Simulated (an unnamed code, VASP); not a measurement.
# Two plane-wave programs on KH

```
K H
1.0
     4.73721    0.00000    0.00000
    -2.36860    4.10254    0.00000
     0.00000    0.00000    5.62355
K H
2 2
Direct
  0.33333 0.66667 0.93750
  0.66667 0.33333 0.43750
  0.33333 0.66667 0.43750
  0.66667 0.33333 0.93750
```

Alike in both runs: task single point; functional PBE; k mesh 6 × 6 × 4; no spin polarisation.

|  | VASP | unnamed code |
| --- | --- | --- |
| version | VASP 6.6.1 | unnamed code |
| potentials or method | VASP PAW PBE potentials, release 64 (K_sv, H) | plane waves |
| plane-wave cutoff (eV) | 520 | 420 |
| occupations | gaussian, width 0.01 eV | fixed |
| valence electrons in the cell | 20 | 20 |

```csv
,VASP,unnamed code,unnamed code less VASP
gap on the k mesh at the Fermi level (eV),3.49,3.49,+0.001
pressure (GPa),0.1,0.1,+0.02
largest component of the traceless stress (GPa),0.06,0.06,-0.004
```

The unnamed code warned: «structure_snapped_to_symmetry».

A k mesh can miss the band edges.

Time and hardware:

|  | VASP | unnamed code |
| --- | --- | --- |
| wall time | not given | 0.46 s |
| run on | 1 core | 4 threads |
| processor | Intel Xeon Platinum 8488C (Sapphire Rapids) | Intel Xeon Platinum 8488C (Sapphire Rapids) |
| launch command | `mpirun -np 1 vasp_std > vasp.out` | `dft run input.yaml --threads 4 --pin off --max-ram 3686MiB --backend cpu --events-out ev --progress --plain --runs-dir out` |

Each run was timed once on a shared host, so it is rough. A time includes anything else that the run computed. The unnamed code was a development build.
